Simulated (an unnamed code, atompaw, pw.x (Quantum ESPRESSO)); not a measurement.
tantalum (Ta): does the PAW (atompaw) potential hold in the solid?

atompaw 4.2.0.5 input, output lines left out:

```
Ta 73
GGA-PBE scalarrelativistic loggrid 2001 logderivrange -7 5 301
6 6 5 4 0 0
6 1 0
5 2 3
0 0 0
c
c
c
c
v
v
c
c
c
v
v
c
c
v
c
2
2.85 2.15 2.70 1.95
n
n
y
2.05
n
custom rrkj vanderbiltortho besselshape
bessel
1.35
2.15
1.85
2.85
2.85
2.85
```

Crystal test: sc Ta in pw.x 7.5, no spin, 12³ k-points, Fermi–Dirac smearing 0.01 Ry, cutoffs 55/550 Ry. The reference is all-electron LAPW (unnamed code) with the same functional, mesh and smearing; V0 and B0 come from Birch–Murnaghan fits to the pressures at five volumes. Errors are pseudo minus all-electron; Δ is the rms difference of the E(V) curves that follow from these fits, minima aligned, over ±6 % about the mean V0. Mesh and smearing are coarse, so the numbers serve the comparison and aren't converged zero-temperature values; the lattice is a test structure that the element need not adopt.

All-electron: a0 = 2.742 Å (V0 = 20.63 Å³/atom), B0 = 143.1 GPa.

Problem. How far does the potential miss the all-electron equation of state?

Solution. mean pressure error (GPa): +4.31; a0 (Å): 2.766; a0 error (%): +0.87; B0 error (%): +1.7; Δ (meV/atom): 17.4. The largest radius (2.85 bohr) exceeds half the bond length (2.58 bohr), so the spheres overlap, which is one possible source of error among others. This is a poor potential for the solid.

```
V (Å³/atom)  P all-electron (GPa)  P pseudo (GPa)
     19.357                 10.29           15.70
     19.867                  5.78           10.55
     20.376                  1.79            6.03
     20.885                 -1.75            2.03
     21.395                 -4.87           -1.50
```

Problem. At the middle volume, how do free energy and pressure move when the wave cutoff is lowered (ecutrho held at 550 Ry)?

Solution.

```tsv
cutoff (Ry)	shift of F (meV/atom)	shift of P (GPa)
25	+132.5	-3.87
33	+41.3	-1.14
44	+2.4	+0.02
```

Input at the middle volume:

```
&control
  calculation='scf', prefix='x', pseudo_dir='./', outdir='./tmp', tstress=.true., disk_io='low'
/
&system
  ibrav=0, nat=1, ntyp=1, ecutwfc=55, ecutrho=550, nbnd=14,
  occupations='smearing', smearing='fd', degauss=0.01
/
&electrons
  conv_thr=1e-09, mixing_beta=0.4, electron_maxstep=70
/
ATOMIC_SPECIES
Ta 1.0 Ta.UPF
CELL_PARAMETERS angstrom
  2.73132247 0.00000000 0.00000000
  0.00000000 2.73132247 0.00000000
  0.00000000 0.00000000 2.73132247
ATOMIC_POSITIONS crystal
Ta 0.0000 0.0000 0.0000
K_POINTS automatic
12 12 12 0 0 0
```

```bash
pw.x < Ta.scf.in > Ta.scf.out
```

Lines of the output:

```
Message from routine setup:
     using ibrav=0 with symmetry is DISCOURAGED, use correct ibrav instead
     lattice parameter (alat)  =       5.1615  a.u.
     unit-cell volume          =     137.5041 (a.u.)^3
     number of electrons       =        13.00
     number of Kohn-Sham states=           14
     kinetic-energy cutoff     =      55.0000  Ry
     charge density cutoff     =     550.0000  Ry
     scf convergence threshold =      1.0E-09
     Exchange-correlation= SLA PW PBX PBC
     number of k points=    84  Fermi-Dirac smearing, width (Ry)=  0.0100
     iteration #  1     ecut=    55.00 Ry     beta= 0.40
     total energy              =    -727.04523222 Ry
     estimated scf accuracy    <       0.06556202 Ry
     iteration #  2     ecut=    55.00 Ry     beta= 0.40
     total energy              =    -727.04513683 Ry
     estimated scf accuracy    <       0.01185577 Ry
     iteration #  3     ecut=    55.00 Ry     beta= 0.40
     total energy              =    -727.04538538 Ry
     estimated scf accuracy    <       0.00036667 Ry
     iteration #  4     ecut=    55.00 Ry     beta= 0.40
     total energy              =    -727.04541852 Ry
     estimated scf accuracy    <       0.00000523 Ry
     iteration #  5     ecut=    55.00 Ry     beta= 0.40
     total energy              =    -727.04541982 Ry
     estimated scf accuracy    <       0.00000064 Ry
     iteration #  6     ecut=    55.00 Ry     beta= 0.40
     total energy              =    -727.04542050 Ry
     estimated scf accuracy    <       0.00000073 Ry
     iteration #  7     ecut=    55.00 Ry     beta= 0.40
     total energy              =    -727.04542070 Ry
     estimated scf accuracy    <       0.00000018 Ry
     iteration #  8     ecut=    55.00 Ry     beta= 0.40
     total energy              =    -727.04542070 Ry
     estimated scf accuracy    <       0.00000010 Ry
     iteration #  9     ecut=    55.00 Ry     beta= 0.40
     total energy              =    -727.04542070 Ry
     estimated scf accuracy    <       0.00000003 Ry
     iteration # 10     ecut=    55.00 Ry     beta= 0.40
     the Fermi energy is    15.2784 ev
!    total energy              =    -727.04542070 Ry
     estimated scf accuracy    <          4.2E-10 Ry
     smearing contrib. (-TS)   =      -0.00364607 Ry
     convergence has been achieved in  10 iterations
          total   stress  (Ry/bohr**3)                   (kbar)     P=       60.27
```

The run at the middle volume (84 k-points, 10 iterations) took about 12 s on one core of a shared host (Intel(R) Xeon(R) 6975P-C, 192 threads, 756 GiB, load 42).
